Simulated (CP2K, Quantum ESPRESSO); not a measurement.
Given: the input of a run of CP2K 2026.2 on AlRu. Atoms were shifted at random by some hundredths of an Å from the given cell, which wasn't relaxed again for these runs. 

File alru_scf.inp:

```
&GLOBAL
  PROJECT alru_scf
  RUN_TYPE ENERGY_FORCE
  PRINT_LEVEL LOW
&END GLOBAL
&FORCE_EVAL
  METHOD QS
  STRESS_TENSOR ANALYTICAL
  &DFT
    BASIS_SET_FILE_NAME BASIS_MOLOPT_UZH
    POTENTIAL_FILE_NAME POTENTIAL_UZH
    &MGRID
      CUTOFF 450
      REL_CUTOFF 60
      NGRIDS 5
    &END MGRID
    &QS
      METHOD GPW
      EPS_DEFAULT 1.0E-10
    &END QS
    &KPOINTS
      SCHEME MONKHORST-PACK 9 9 7
      GAMMA_CENTERED T
      SYMMETRY T
      SYMMETRY_BACKEND SPGLIB
    &END KPOINTS
    &SCF
      SCF_GUESS ATOMIC
      EPS_SCF 1.0E-6
      MAX_SCF 100
      ADDED_MOS 13
      CHOLESKY OFF
      EPS_EIGVAL 1.0E-7
      &DIAGONALIZATION ON
        ALGORITHM STANDARD
      &END DIAGONALIZATION
      &MIXING ON
        METHOD BROYDEN_MIXING
        ALPHA 0.4
        BETA 1.5
        NBUFFER 8
      &END MIXING
      &SMEAR ON
        METHOD FERMI_DIRAC
        ELECTRONIC_TEMPERATURE [K] 580.226
      &END SMEAR
    &END SCF
    &XC
      &XC_FUNCTIONAL
        &GGA_X_PBE
        &END GGA_X_PBE
        &GGA_C_PBE
        &END GGA_C_PBE
      &END XC_FUNCTIONAL
    &END XC
    &PRINT
      &KPOINTS ON
      &END KPOINTS
      &MULLIKEN ON
      &END MULLIKEN
      &MO ON
        ENERGIES T
        OCCUPATION_NUMBERS T
        &EACH
          QS_SCF 0
        &END EACH
        ADD_LAST NUMERIC
      &END MO
      &LOWDIN ON
      &END LOWDIN
      &HIRSHFELD ON
        SHAPE_FUNCTION DENSITY
      &END HIRSHFELD
      &E_DENSITY_CUBE ON
        STRIDE 1
      &END E_DENSITY_CUBE
      &V_HARTREE_CUBE ON
        STRIDE 1
      &END V_HARTREE_CUBE
      &ELF_CUBE ON
        STRIDE 1
      &END ELF_CUBE
    &END PRINT
  &END DFT
  &SUBSYS
    &CELL
      A 2.8507109300 0.0000000000 0.0000000000
      B 0.0000000000 2.8507109300 0.0000000000
      C 0.0000000000 0.0000000000 3.8660285800
      PERIODIC XYZ
    &END CELL
    &COORD
      Al  1.3849494883 1.4694730674 1.9738743461
      Ru  0.0134439527 0.0251945832 0.0535908882
    &END COORD
    &KIND Al
      BASIS_SET TZVP-MOLOPT-PBE-GTH-q3
      POTENTIAL GTH-PBE-q3
    &END KIND
    &KIND Ru
      BASIS_SET TZVP-MOLOPT-PBE-GTH-q16
      POTENTIAL GTH-PBE-q16
    &END KIND
    &PRINT
      &ATOMIC_COORDINATES ON
      &END ATOMIC_COORDINATES
      &CELL ON
      &END CELL
      &SYMMETRY ON
      &END SYMMETRY
    &END PRINT
  &END SUBSYS
  &PRINT
    &FORCES ON
    &END FORCES
    &STRESS_TENSOR ON
    &END STRESS_TENSOR
  &END PRINT
&END FORCE_EVAL
```

Potentials or basis: POTENTIAL_UZH Al GTH-PBE-q3, Ru GTH-PBE-q16; TZVP-MOLOPT-PBE-GTH basis.

Launch:

```console
$ OMP_NUM_THREADS=1 cp2k.psmp -i alru_scf.inp -o alru_scf.out
```

Problem. What does the same run look like in Quantum ESPRESSO 7.5? Potentials or basis there: SSSP 1.3 efficiency PBE, cutoff 816 eV.

Solution. As run (cutoffs and basis follow the program's own potentials, and thresholds, step limits or extra output files can differ):

File pw.in:

```
&CONTROL
  calculation = 'scf'
  prefix = 'pwscf'
  outdir = './tmp'
  pseudo_dir = './pseudo'
  tprnfor = .true.
  tstress = .true.
  disk_io = 'nowf'
/
&SYSTEM
  ibrav = 0
  nat = 2
  ntyp = 2
  ecutwfc = 60
  ecutrho = 440
  nbnd = 16
  occupations = 'smearing'
  smearing = 'fd'
  degauss = 0.00367493
/
&ELECTRONS
  conv_thr = 4d-10
  electron_maxstep = 120
  mixing_beta = 0.5
/
ATOMIC_SPECIES
Al    26.9815 Al.pbe-n-kjpaw_psl.1.0.0.UPF
Ru   101.0700 Ru_ONCV_PBE-1.0.oncvpsp.upf
CELL_PARAMETERS angstrom
   2.8507109300    0.0000000000    0.0000000000
   0.0000000000    2.8507109300    0.0000000000
   0.0000000000    0.0000000000    3.8660285800
ATOMIC_POSITIONS crystal
Al     0.4858260000    0.5154760000    0.5105690000
Ru     0.0047160000    0.0088380000    0.0138620000
K_POINTS automatic
9 9 7 0 0 0
```

Potentials or basis: SSSP 1.3 efficiency PBE.

Launch:

```console
$ OMP_NUM_THREADS=1 pw.x -in pw.in > pw.out
```

Both were run:

|  | CP2K | Quantum ESPRESSO |
| --- | --- | --- |
| Pressure | -15.9 GPa | -17.1 GPa |
| Largest force | 0.122 eV/Å | 0.119 eV/Å |
| Energy over the undisturbed cell | 1.7 meV/atom | 1.7 meV/atom |

The cell lies far from this level's equilibrium.

Pressure is positive in compression.

Wall times with 2 atoms in the input: PBE single point in Quantum ESPRESSO, 2.2 min on one thread of Arm Neoverse V1. The times give a sense of scale. The hosts were shared with other jobs, which can slow a run.
